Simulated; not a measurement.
The calculation used DFT PBE, scalar-relativistic, plane waves, PAW, and for the lanthanide a 4f-in-core norm-conserving potential. All cells share a 660 eV cutoff and Γ-centred k meshes spaced about 0.3 Å⁻¹ or finer (0.25 for metals, 2π included). No spin polarisation.

All energies are static (0 K, no zero-point motion).

Compare these two cells of Nd2Y2Cl, each relaxed at this level.

A. Space group R-3m (No. 166), trigonal, a = 3.667 Å, c = 39.845 Å. Nd is surrounded by 3 Cl at 3.11 Å, 3 Y at 3.57 Å and 6 Nd at 3.67 Å; Y is surrounded by 3 Nd at 3.57 Å and 9 Y at 3.65–3.67 Å; around Cl lie 6 Nd at 3.11 Å and 6 Cl at 3.67 Å.

B. Space group P-3m1 (No. 164), trigonal, a = 3.710 Å, c = 13.057 Å. Around Nd lie 3 Cl at 3.11 Å, 3 Y at 3.56 Å and 6 Nd at 3.71 Å; Y is surrounded by 3 Nd at 3.56 Å and 9 Y at 3.57–3.71 Å; around Cl lie 6 Nd at 3.11 Å and 6 Cl at 3.71 Å.

Question: Which form is favoured at zero pressure, and by what margin per atom?

Answer: B is lower, by 7 meV/atom. A has space group R-3m (No. 166), 30.9 Å³/atom and no gap on its mesh; B has space group P-3m1 (No. 164), 31.1 Å³/atom and no gap. Both come from trial cells of a structure search.

The k mesh leaves some 4 meV/atom of noise in the energy of each metallic cell. With atoms moved at random, B came back. A had no clear such test and can be a saddle point.

The lanthanide is trivalent by construction, without f bands, f moments or other valences.

Wall time of the runs, where recorded: PBE cell relaxation (2 runs, 5 atoms), 3.1 to 8.8 min each on one thread; PBE phonon run, 16 min on 3 threads. They ran on Arm Neoverse V1. Launch command of the longest: `dft run input.yaml --threads 3 --pin off --max-ram 8448MiB --backend cpu --events-out ev --progress --plain --runs-dir out`. The times give a sense of scale, and aren't a controlled comparison. The hosts were shared, and the program was a development build.
